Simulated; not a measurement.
Level of theory: DFT PBE, scalar-relativistic, plane waves, PAW. All cells share a 420 eV cutoff and Γ-centred k meshes spaced at most about 0.3 Å⁻¹ (about 0.25 or finer for metals, 2π included). No spin polarisation.

Each guess is relaxed in cell and atoms at zero pressure, on a coarse mesh first where it starts far from rest and then on a converged one. The steps can't lower the symmetry of the start, but it can rise. Energies are static (0 K, no zero-point motion).

Two unrelaxed guesses for Sc3W:

A.

Space group Fm-3m (No. 225). a = 6.426 Å, b = 6.426 Å, c = 6.426 Å, α = 90.00°, β = 90.00°, γ = 90.00°
| atom | site | symmetry | x | y | z |
| --- | --- | --- | --- | --- | --- |
| Sc | 8c | -43m | 0.2500 | 0.7500 | 0.7500 |
| Sc | 4b | m-3m | 0.5000 | 0.0000 | 0.0000 |
| W | 4a | m-3m | 0.0000 | 0.0000 | 0.0000 |

B.

Space group P4/mmm (No. 123). a = 4.599 Å, b = 4.599 Å, c = 4.015 Å, α = 90.00°, β = 90.00°, γ = 90.00°
| atom | site | symmetry | x | y | z |
| --- | --- | --- | --- | --- | --- |
| Sc | 1c | 4/mmm | 0.5000 | 0.5000 | 0.0000 |
| Sc | 2e | mmm. | 0.0000 | 0.5000 | 0.5000 |
| W | 1a | 4/mmm | 0.0000 | 0.0000 | 0.0000 |

Task: Where do they end, and which end is lower?

Result: B ends lower, by 39 meV/atom. A: Fm-3m at 16.6 Å³/atom → Fm-3m (BiF3 (D0_3) type) at 20.4 Å³/atom; B: P4/mmm at 21.2 Å³/atom → Pm-3m (Cu3Au (L1_2) type) at 20.7 Å³/atom. Counting all near atoms (those within 1.25 times the shortest distance at each site; a plus sign parts nearer from farther groups), the end of A has Sc 8+6, W 8+6 and the end of B has Sc 12, W 12. End of A. Conventional cell: a = 6.886 Å. Sc on a site of symmetry -43m is surrounded by 4 Sc at 2.98 Å, 4 W at 2.98 Å and 6 Sc at 3.44 Å; Sc on a site of symmetry m-3m is surrounded by 8 Sc at 2.98 Å and 6 W at 3.44 Å; W has 8 Sc at 2.98 Å and 6 Sc at 3.44 Å. End of B. Conventional cell: a = 4.361 Å. Sc is surrounded by 4 W at 3.08 Å and 8 Sc at 3.08 Å; W has 12 Sc at 3.08 Å.

Ends held by symmetry can be saddle points. Neither end is the lowest form computed: that has the Ni3Sn (D0_19) type, space group P6_3/mmc (No. 194) and lies 56 meV/atom below the better end. Even the lowest of the cells shown lies +0.26 eV/atom against the elements. Spin–orbit coupling, which can matter for W, is left out. Some structure types and database cells were kept out of the candidates from the start, so a known form may be missing.
